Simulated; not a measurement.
**Kick test of a cell of NdH3**

The structure comes from a generated guess, relaxed at this level; another structure or a mixture of phases may lie lower.

Method: DFT PBE, scalar-relativistic, plane waves, PAW, and for the lanthanide a 4f-in-core norm-conserving potential. Settings: cutoff 660 eV, Γ-centred mesh 6×6×8 on the computed 8-atom cell, Gaussian smearing of 0.02 eV; no spin polarisation.

The cell below (8 atoms, space group P6_3/mmc (No. 194)) is relaxed within its symmetry.

```
Nd H
1.0
     5.02747    0.00000    0.00000
    -2.51373    4.35391    0.00000
     0.00000    0.00000    4.00769
Nd H
2 6
Direct
  0.66667 0.33333 0.25000
  0.33333 0.66667 0.75000
  0.37120 0.18560 0.75000
  0.81440 0.18560 0.75000
  0.81440 0.62880 0.75000
  0.62880 0.81440 0.25000
  0.18560 0.81440 0.25000
  0.18560 0.37120 0.25000
```

For the test it was strained at random (σ = 1.5 % a component), the atoms were moved at random (σ = 0.10 Å), and all was relaxed again on a coarse 4×3×3 mesh (in the run’s order of axes) with 0.10 eV smearing, with no symmetry imposed.

Problem. Does it come back?

Solution. It doesn't return. The energy falls by 72 meV/atom on that mesh, the volume changes by 29.7 %, and the end has space group P6_3/m (No. 176) at a loose tolerance. Relaxed again on a 6×6×6 mesh with 0.02 eV smearing, the new structure lies 68 meV/atom below the first (mesh in the axes of the run's cell; the cell below is made exact in the group named). Space group P6_3/m (No. 176), hexagonal, a = 5.935 Å, c = 3.744 Å. Nd is surrounded by 9 H at 2.29–2.35 Å; around H lie 3 Nd at 2.29–2.35 Å, 4 H at 2.47–2.51 Å and 4 H at 2.98 Å.

```
CELL_PARAMETERS angstrom
5.93485 0.00000 0.00000
-2.96742 5.13973 0.00000
0.00000 0.00000 3.74390
ATOMIC_POSITIONS crystal
Nd 0.66667 0.33333 0.25000
Nd 0.33333 0.66667 0.75000
H 0.42890 0.09124 0.75000
H 0.90876 0.33767 0.75000
H 0.66233 0.57110 0.75000
H 0.57110 0.90876 0.25000
H 0.09124 0.66233 0.25000
H 0.33767 0.42890 0.25000
```

The lanthanide is trivalent by construction, without f bands, f moments or other valences.

Wall-clock times with 8 atoms in the input, where recorded: PBE single point, 1.8 s; PBE cell relaxation (3 runs), 32 s to 1.7 min each. They ran on one thread of Arm Neoverse V2. Launch command: `dft run input.yaml --threads 1 --pin off --max-ram 2816MiB --backend cpu --events-out ev --progress --plain --runs-dir out`. Each time covers all that its run computed. The hosts were shared with other jobs. The program was a development build.
